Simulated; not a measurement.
Method: DFT PBE, scalar-relativistic, plane waves, PAW. Each cell gets a short relaxation within its symmetry: 420 eV, a coarse mesh through Γ, smearing of 0.2 eV, at most 16 steps to 0.08 eV/Å and 0.8 GPa. No spin polarisation. Energies are free energies per atom, good to about 0.1 eV/atom between metallic cells, end volumes are rough, and groups of ends are read at 0.1 Å.

Two trial cells of Hf5O3, not yet relaxed:

A.

```
Hf O
1.0
     4.76694    0.00000    0.00000
    -2.38347    4.12830    0.00000
     0.00000    0.00000    7.01158
Hf O
5 3
Direct
  0.00000 0.00000 0.33710
  0.00000 0.00000 0.66290
  0.33333 0.66667 0.50000
  0.66667 0.33333 0.50000
  0.00000 0.00000 0.00000
  0.50000 0.00000 0.00000
  0.00000 0.50000 0.00000
  0.50000 0.50000 0.00000
```

B.

```
Hf O
1.0
     6.56129    0.00000    0.00000
    -3.28064    5.68224    0.00000
     0.00000    0.00000    4.02525
Hf O
5 3
Direct
  0.66667 0.33333 0.50000
  0.33333 0.66667 0.50000
  0.00000 0.31773 0.50000
  0.31773 0.00000 0.50000
  0.68227 0.68227 0.50000
  0.00000 0.66407 0.00000
  0.33593 0.33593 0.00000
  0.66407 0.00000 0.00000
```

Question: Which is lower as given, and which after relaxing?

Answer: As given, A is lower by 1.24 eV/atom. Relaxed, B is lower by 0.86 eV/atom, so the order turns round. A goes from P6/mmm at 17.2 Å³/atom to P6/mmm at 20.8 Å³/atom and gains 0.76 eV/atom. B goes from P-62m at 18.8 Å³/atom to P-62m at 19.4 Å³/atom and gains 2.87 eV/atom. The closest pair in A goes from Hf–Hf at 2.28 Å to Hf–O and O–O at 2.24 Å. The closest pair in B goes from Hf–Hf at 2.24 Å to Hf–O at 2.19 Å. At the end: counting O atoms around Hf (those within 1.25 times the shortest such distance or 1.15 times the sum of covalent radii; the shortest distance is added where it is long for a bond; a slash parts the counts of unlike sites), A has Hf 6/6 from 3.9 Å/6+12 from 5.0 Å and B has Hf 4/6 from 3.6 Å. The lowest end among all the guesses of this search lies 0.90 eV/atom under the better of the two.

Spin–orbit coupling, which can matter for Hf, is left out.

Of two of the runs behind this (PBE cell relaxation; inputs of 8 atoms), the shorter took 68 s of wall time and the longer 3 min, on one thread of Intel Xeon Platinum 8488C (Sapphire Rapids). Launch command: `dft run input.yaml --threads 1 --pin off --max-ram 2560MiB --backend cpu --events-out ev --progress --plain --runs-dir out`. The hosts were shared, and the program was a development build.
